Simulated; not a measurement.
Input

```yaml
crystal:
  lattice:
    - [0.0, 1.9093446656, 1.9093446656]
    - [1.9093446656, 0.0, 1.9093446656]
    - [1.9093446656, 1.9093446656, 0.0]
  atoms:
    - { symbol: V, position: [0.0, 0.0, 0.0] }
hamiltonian:
  xc: pbe
  pseudopotentials:
    kind: paw_fr
    paw:
      V: "pseudopotentials/V.paw"
basis:
  ecutwfc: 420
  fft_grid_basis: typed
kpoints:
  mp_grid: { grid: [14, 14, 14], shift: [0, 0, 0] }
magnetization:
  noncollinear: true
  spin_orbit: true
scf:
  occupations: { method: fermi_dirac, width: 0.1 }
```

Output

```
Engine: dft, x86_64-unknown-linux-gnu
Pseudopotentials: kind: paw_fr
Pseudopotential: V, paw_fr, valence charge 13, recommended cutoff 420 eV (normal) 
Functional definition: PBE
  parameter kappa = 0.804
  parameter beta = 0.06672455060314922
  exchange = pbe_x(kappa = kappa, mu = beta*pi^2/3)
  correlation = pbe_c(beta = beta)
non-collinear run that drives no moment, with spin-orbit: no starting moment large enough to seed its density (crystal.atoms[].spin), no starting occupations that ask for one, no magnetisation constraint and no magnetic field, so the semilocal B_xc is pinned to zero
Crystal: 1 atoms, lattice volume = 13.921 Å³
Basis set: ecut = 420 eV, 283 PW (Γ)
Bands: 22, of which v1, the nominal top of the filled ones, is band 13 counted from 1 (12 counted from 0)
Symmetry: 48 space group operations + 48 with time reversal
Magnetic group: BNS 225.117 (UNI 1619), of the structure as read, at distance tolerance 2.4e-5 Å
k-points: 104 of 2744
Projection manifold: j_resolved (fully-relativistic pseudo-atomic orbitals)
Non-local potential: V, projectors of the file, l = 0: 3, l = 1: 4, l = 2: 6, l = 3: 2
PAW form: soft (Blöchl's): semilocal exchange-correlation on the pseudo side does not see the compensation charge
PAW one-centre angular grid: V, 590 points (default); XC on 64 Gauss nodes
Initial density: superposition of atomic densities (chi_scale 0.1, normalization cell)
Initial wavefunctions: pseudopotential atomic-orbital guess
Functional: x = pbe(κ = 0.804, μ = 0.2195149727645171), c = pbe(β = 0.06672455060314922)
SCF iter   1: F=—  HF=-2912.584483 eV  |F-HF|=—  |Δ(HF+E_count)|=         —  Δρ=9.04e-2  dr2=9.99e-1  dr2_m=0.00e0 (ungated)  ethr=3.10e-3  |M|=0.00e0 ∫|m|=0.00e0 μB  |m|>n=0.0e0 m-floor=0.0e0 τ_xc=0.0e0  β_m=0.30  ⟨swp⟩=6.3  Hψ=5894  notcnv=0
SCF iter   2: F=—  HF=-2912.294452 eV  |F-HF|=—  |Δ(HF+E_count)|=   2.90e-1  Δρ=2.37e-2  dr2=4.39e-2  dr2_m=0.00e0 (ungated)  ethr=3.10e-3  |M|=0.00e0 ∫|m|=0.00e0 μB  |m|>n=0.0e0 m-floor=0.0e0 τ_xc=0.0e0  β_m=0.33  ⟨swp⟩=3.0  Hψ=2631  notcnv=0  defer=122
SCF iter   3: F=—  HF=-2912.288501 eV  |F-HF|=—  |Δ(HF+E_count)|=   5.95e-3  Δρ=1.38e-2  dr2=7.99e-3  dr2_m=0.00e0 (ungated)  ethr=3.38e-4  |M|=0.00e0 ∫|m|=0.00e0 μB  |m|>n=0.0e0 m-floor=0.0e0 τ_xc=0.0e0  β_m=0.64  ⟨swp⟩=2.0  Hψ=1572  notcnv=0  defer=122
SCF iter   4: F=—  HF=-2912.289833 eV  |F-HF|=—  |Δ(HF+E_count)|=   1.33e-3  Δρ=8.31e-4  dr2=2.43e-5  dr2_m=0.00e0 (ungated)  ethr=6.14e-5  |M|=0.00e0 ∫|m|=0.00e0 μB  |m|>n=0.0e0 m-floor=0.0e0 τ_xc=0.0e0  β_m=0.80  ⟨swp⟩=2.3  Hψ=1847  notcnv=0  defer=122
SCF iter   5: F=—  HF=-2912.289882 eV  |F-HF|=—  |Δ(HF+E_count)|=   4.86e-5  Δρ=4.68e-4  dr2=2.50e-5  dr2_m=0.00e0 (ungated)  ethr=1.87e-7  |M|=0.00e0 ∫|m|=0.00e0 μB  |m|>n=0.0e0 m-floor=0.0e0 τ_xc=0.0e0  β_m=0.81  ⟨swp⟩=2.0  Hψ=1807  notcnv=0  defer=122
SCF iter   6: F=-2912.289875 eV  HF=-2912.289875 eV  |F-HF|=1.32e-8  |Δ(HF+E_count)|=   7.31e-6  Δρ=1.12e-5  dr2=1.40e-8  dr2_m=0.00e0 (ungated)  ethr=7.69e-10  |M|=0.00e0 ∫|m|=0.00e0 μB  |m|>n=0.0e0 m-floor=0.0e0 τ_xc=0.0e0  ⟨swp⟩=1.5  Hψ=3381  notcnv=0
SCF 1 converged in 6 iterations: F = -2912.289875 eV  dr2 = 1.40e-8
SCF converged after 6 iterations
Magnetization: |M| = 0.0000 μB,  M = (+0.0000, +0.0000, +0.0000) μB
Absolute magnetization: 0.0000 μB (∫|m|)
  site 0: m = (+0.0000, +0.0000, +0.0000) μB, |m| = 0.0000 μB  (R = 1.11 Å)
Free energy (F): -2912.289875 eV
Harris-Foulkes:  -2912.289875 eV  (|F-HF|=1.32e-8)
Internal energy: -2912.232413 eV  (E = F + TS)
E sigma→0 (E₀):  -2912.261144 eV
Entropy (-TS):   -0.057462 eV (-57.462 meV/atom)
Fermi energy:    16.215729 eV
--- Per-component energies (eV) ---
  E_band       = -152.575506
  E_kinetic    = 335.526600
  E_local      = -916.620208  (includes V_loc(G=0)·N_el)
  E_nonlocal   = -45.804969
  E_hartree    = 418.259969
  E_xc         = -130.232743
  E_vxc        = -165.076743  (∫ρ·V_xc dr)
  E_paw        = -1112.461453  (= ΣΔE_a)
  E_vpaw       = -197.125227  (= ΣTr[D̂ρ^β])
  E_aug_tail   = 0.000281  (compensation charges beyond the density's cutoff)
  E_ewald      = -1460.899890
  E_smearing   = -0.057462  (= −TS)
  E_closure    = 0.000000  (closes the sum)
  Σ components = -2912.289875   (vs F -2912.289875, Δ=0.00e0)
```

Launched by

```sh
dft run input.yaml --threads 1 --pin off --max-ram 3584MiB --backend cpu --events-out ev --progress --plain --runs-dir out
```

On 1 thread of Intel(R) Xeon(R) Platinum 8259CL CPU @ 2.50GHz (Skylake/Cascade Lake) (shared host) this took about 5.9 s of wall time and 5.3 s of CPU time.
